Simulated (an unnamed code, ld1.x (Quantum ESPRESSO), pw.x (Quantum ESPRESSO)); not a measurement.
## From atom to crystal: RRKJ potential for tantalum (Ta)

Ta (Z = 73), norm-conserving RRKJ (Kleinman–Bylander form), made with ld1.x (Quantum ESPRESSO) 7.5 (PBEsol, scalar-relativistic). Core [Kr] 4d10 4f14 5s2, reference 5p6 5d3 6s0 6p0 (charge +2). Waves: 5p (bound): rc 1.95 bohr; 5d (bound): rc 2.55 bohr; 6s (bound, empty): rc 2.35 bohr. Local part: the s channel. Core correction: none. rho0 = 0.02.

Atomic tests: cutoffs needed: 25 Ry and 40 Ry (the cutoffs (Ry, on a coarse ladder) from which the occupation-weighted sum of valence levels, in a spherical-Bessel basis at the reference potential, stays within 10 and 1 mRy of its value at 400 Ry); ghost test: no extra level below or beside the all-electron valence levels (p, d, s, f tested) (spherical-Bessel basis up to 400 Ry, 20 bohr box); largest excitation error: -719 meV (all-electron minus pseudo) for 5p6 5d3 6s0 6p1, out of 7 test configurations.

Crystal test: bcc Ta in pw.x 7.5, no spin, 14³ k-points, Fermi–Dirac smearing 0.01 Ry, cutoffs 50/200 Ry. The reference is all-electron LAPW (unnamed code) with the same functional, mesh and smearing; V0 and B0 come from Birch–Murnaghan fits to the pressures at five volumes. Errors are pseudo minus all-electron; Δ is the rms difference of the E(V) curves that follow from these fits, minima aligned, over ±6 % about the mean V0. Mesh and smearing are coarse, so the numbers serve the comparison and aren't converged zero-temperature values; the lattice is a test structure that the element need not adopt.

All-electron: a0 = 3.282 Å (V0 = 17.68 Å³/atom), B0 = 206.9 GPa.

**Question.** How far does the potential miss the all-electron equation of state?

**Answer.** mean pressure error (GPa): +22.04. The pressure does not cross zero within the volumes sampled, so no fit is given. This is a poor potential for the solid.

```tsv
V (Å³/atom)	P all-electron (GPa)	P pseudo (GPa)
16.673	13.61	38.08
17.112	7.22	30.40
17.551	1.56	23.52
17.990	-3.46	17.37
18.429	-7.90	11.86
```

**Question.** At the middle volume, how do free energy and pressure move when the wave cutoff is lowered (ecutrho kept at four times it)?

**Answer.**

| cutoff (Ry) | shift of F (meV/atom) | shift of P (GPa) |
| --- | --- | --- |
| 22 | +156.8 | -6.06 |
| 30 | +55.6 | -1.61 |
| 40 | +2.6 | -0.10 |

Input at the middle volume:

```
&control
  calculation='scf', prefix='x', pseudo_dir='./', outdir='./tmp', tstress=.true., disk_io='none'
/
&system
  ibrav=0, nat=1, ntyp=1, ecutwfc=50, ecutrho=200, nbnd=13,
  occupations='smearing', smearing='fd', degauss=0.01
/
&electrons
  conv_thr=1e-09, mixing_beta=0.4, electron_maxstep=70
/
ATOMIC_SPECIES
Ta 1.0 Ta.UPF
CELL_PARAMETERS angstrom
  -1.63712042 1.63712042 1.63712042
  1.63712042 -1.63712042 1.63712042
  1.63712042 1.63712042 -1.63712042
ATOMIC_POSITIONS crystal
Ta 0.0000 0.0000 0.0000
K_POINTS automatic
14 14 14 0 0 0
```

```bash
pw.x < Ta.scf.in > Ta.scf.out
```

Lines of the output:

```
Message from routine setup:
     using ibrav=0 with symmetry is DISCOURAGED, use correct ibrav instead
     lattice parameter (alat)  =       5.3585  a.u.
     unit-cell volume          =     118.4400 (a.u.)^3
     number of electrons       =        11.00
     number of Kohn-Sham states=           13
     kinetic-energy cutoff     =      50.0000  Ry
     charge density cutoff     =     200.0000  Ry
     scf convergence threshold =      1.0E-09
     Exchange-correlation= PBESOL
     number of k points=   104  Fermi-Dirac smearing, width (Ry)=  0.0100
     iteration #  1     ecut=    50.00 Ry     beta= 0.40
     total energy              =     -76.59080677 Ry
     estimated scf accuracy    <       1.75383816 Ry
     iteration #  2     ecut=    50.00 Ry     beta= 0.40
     total energy              =     -76.45157565 Ry
     estimated scf accuracy    <       0.32526784 Ry
     iteration #  3     ecut=    50.00 Ry     beta= 0.40
     total energy              =     -76.51390550 Ry
     estimated scf accuracy    <       0.00223057 Ry
     iteration #  4     ecut=    50.00 Ry     beta= 0.40
     total energy              =     -76.51429766 Ry
     estimated scf accuracy    <       0.00024865 Ry
     iteration #  5     ecut=    50.00 Ry     beta= 0.40
     total energy              =     -76.51430502 Ry
     estimated scf accuracy    <       0.00000751 Ry
     iteration #  6     ecut=    50.00 Ry     beta= 0.40
     total energy              =     -76.51430674 Ry
     estimated scf accuracy    <       0.00000038 Ry
     iteration #  7     ecut=    50.00 Ry     beta= 0.40
     total energy              =     -76.51430677 Ry
     estimated scf accuracy    <          4.5E-09 Ry
     iteration #  8     ecut=    50.00 Ry     beta= 0.40
     the Fermi energy is    18.3015 ev
!    total energy              =     -76.51430678 Ry
     estimated scf accuracy    <          7.9E-10 Ry
     smearing contrib. (-TS)   =      -0.00585391 Ry
     The total energy is F=E-TS. E is the sum of the following terms:
     one-electron contribution =      -2.51433885 Ry
     hartree contribution      =       7.47665304 Ry
     xc contribution           =     -10.30259713 Ry
     ewald contribution        =     -71.16816992 Ry
     convergence has been achieved in   8 iterations
          total   stress  (Ry/bohr**3)                   (kbar)     P=      235.24
     Message from routine punch:
     Nothing written, as per user request (disk_io='none')
```

The run at the middle volume (104 k-points, 8 iterations) took about 9.9 s on one core of a shared host (Intel(R) Xeon(R) Platinum 8259CL CPU @ 2.50GHz, 96 threads, 755 GiB, load 43).
